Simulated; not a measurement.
The calculation used an electronic-structure code, DFT PBE, scalar-relativistic, plane waves, PAW. Settings: cutoff 420 eV, Γ-centred meshes spaced at most about 0.3 Å⁻¹, and about 0.25 Å⁻¹ or finer for metals (2π included), Gaussian smearing. Collinear spin in cells that started with moments and kept them past the coarse steps, no spin elsewhere.

These are static total energies at zero pressure.

Two relaxed structures of TiReS3:

A. (site moments Ti 1.9; Re 0.4 μB)

Space group Cmmm (No. 65). a = 6.541 Å, b = 6.667 Å, c = 4.555 Å, α = 90.00°, β = 90.00°, γ = 90.00°
```json
{"atom": "Ti", "site": "2b", "symmetry": "mmm", "x": "0.5000", "y": "0.0000", "z": "0.0000"}
{"atom": "Re", "site": "2d", "symmetry": "mmm", "x": "0.0000", "y": "0.0000", "z": "0.5000"}
{"atom": "S", "site": "2a", "symmetry": "mmm", "x": "0.0000", "y": "0.0000", "z": "0.0000"}
{"atom": "S", "site": "4f", "symmetry": "..2/m", "x": "0.2500", "y": "0.2500", "z": "0.5000"}
```

B. (site moments Ti 1.9; Re 0.5 μB)

Space group Pm-3m (No. 221). a = 4.628 Å, b = 4.628 Å, c = 4.628 Å, α = 90.00°, β = 90.00°, γ = 90.00°
| atom | site | symmetry | x | y | z |
| --- | --- | --- | --- | --- | --- |
| Ti | 1a | m-3m | 0.0000 | 0.0000 | 0.0000 |
| Re | 1b | m-3m | 0.5000 | 0.5000 | 0.5000 |
| S | 3c | 4/mm.m | 0.0000 | 0.5000 | 0.5000 |

Question: Which form is favoured at zero pressure, and by what margin per atom?

Answer: They are level within the accuracy (1 meV/atom apart, with A the lower in these runs). A has space group Cmmm (No. 65), 19.9 Å³/atom and no gap on its mesh; B has the cubic perovskite type, space group Pm-3m (No. 221), 19.8 Å³/atom and no gap. Even the lower one lies +0.32 eV/atom against the reference forms of the elements (uncorrected), so neither is stable at this level. In A, around Ti lie 12 S at 3.26–3.33 Å; around Re lie 6 S at 2.28–2.33 Å; S on a site of symmetry mmm has 2 Re at 2.28 Å, 8 S at 3.26 Å and 4 Ti at 3.27–3.33 Å; 1 more site not described. In B, Ti has 12 S at 3.27 Å; around Re lie 6 S at 2.31 Å; S has 2 Re at 2.31 Å, 4 Ti at 3.27 Å and 8 S at 3.27 Å. Both come from invented guesses.

For metals, differences of a few meV/atom aren't resolved. These runs have no spin–orbit coupling, which can matter for Re. Another magnetic order may lie lower. Cells relaxed within their symmetry can be saddle points.

Time and hardware: of two of the runs behind this (PBE cell relaxation; inputs of 5 atoms), the shorter needed 41 s of wall time and the longer 5.4 min, on one thread of Arm Neoverse V2. Launch command: `dft run input.yaml --threads 1 --pin off --max-ram 2560MiB --backend cpu --events-out ev --progress --plain --runs-dir out`. The hosts were shared, so the times are rough. The program was a development build.
